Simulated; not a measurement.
A crystal relaxed with r2SCAN has space group R-3m:H (No. 166) and a = 4.392 Å, c = 21.491 Å.

```
atom  site       x       y       z
  Br    3a  0.0000  0.0000  0.0000
   I    3b  0.6667  0.3333  0.8333
  Xx    6c  0.3333  0.6667  0.9229
```

With r2SCAN the gap is 4.05 eV and direct, at Γ. PBE gives a direct gap of 3.33 eV at Γ. Meshes: r2SCAN 8×8×8, PBE 8×8×8. r2SCAN's ε∞ is 3.0 along x and y, 2.9 along z.

Problem. Which element is Xx?
A. H
B. Na
C. Li
D. K

Solution. B. Xx is Na: an ordered 4-atom cell of Na₂IBr on the rocksalt lattice (R-3m). Around Br lie 6 Na at 3.03 Å; around I lie 6 Na at 3.18 Å; around Na lie 3 Br at 3.03 Å and 3 I at 3.18 Å.

All values are calculated for a non-magnetic cell, which may be hypothetical.

Spin-orbit coupling is left out, which matters wherever the heavy atoms make up the band edges.

Run times: 5 timed runs behind this (inputs of 4 atoms) took 18 s to 7.1 min of wall time each (median 30 s), on 2 threads (processor not recorded). Among them: PBE relaxation, 18 s; r2SCAN relaxation, 37 s. Each time covers all that its run computed. The program was a development build.
